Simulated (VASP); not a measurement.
BAs (strained zincblende): one PBE single-point calculation in two programs

```
B As
1.0
    -0.03432    2.39187    2.39187
     2.39187   -0.03432    2.39187
     2.35754    2.35754    0.00000
B As
1 1
Direct
  0.99884 0.99884 0.00116
  0.25116 0.25116 0.24884
```

The two codes use different PAW datasets and cutoffs. VASP's cell holds 8 valence electrons and the unnamed code's 18. The unnamed code's stress includes a Pulay correction; VASP's doesn't.

Cutoffs: 520 eV in VASP, 420 eV in the unnamed code. k meshes: 10×10×10 and 10×10×10.

```
                                VASP    unnamed
gap between bands v and c    1.00 eV    1.01 eV
         least direct gap    2.94 eV    2.95 eV
                 pressure    2.9 GPa    2.3 GPa
            largest force  0.03 eV/Å  0.02 eV/Å
```

Band v is the last that the valence electrons fill when counted band by band, and c is the next. Levels in eV from the top of v, the unnamed code:

```
point    v−1      v     c   c+1
    Γ  -0.12   0.00  2.95  3.08
    X  -4.38  -3.95  1.05  1.64
    K  -6.02  -3.57  1.94  5.43
    L  -2.04  -1.99  2.36  4.52
    W  -5.57  -5.27  5.08  5.80
```

VASP:

```
point    v−1      v     c   c+1
    Γ  -0.12   0.00  2.94  3.07
    X  -4.38  -3.95  1.04  1.63
    K  -6.03  -3.58  1.93  5.42
    L  -2.04  -1.99  2.36  4.51
    W  -5.57  -5.28  5.06  5.79
```

Forces (eV/Å), VASP:

| atom | Fx | Fy | Fz |
| --- | --- | --- | --- |
| B | 0.000 | 0.000 | -0.029 |
| As | 0.000 | 0.000 | 0.029 |

unnamed code:

```json
{"atom": "B", "Fx": "0.000", "Fy": "0.000", "Fz": "-0.022"}
{"atom": "As", "Fx": "0.000", "Fy": "0.000", "Fz": "0.022"}
```

Cost: the PBE single point behind this (2 atoms in its input) needed 24 s (wall time) on one MPI rank of Intel Xeon 6975P-C. Command: `mpirun -np 1 vasp_std`. The host was shared with other jobs, which can slow a run.
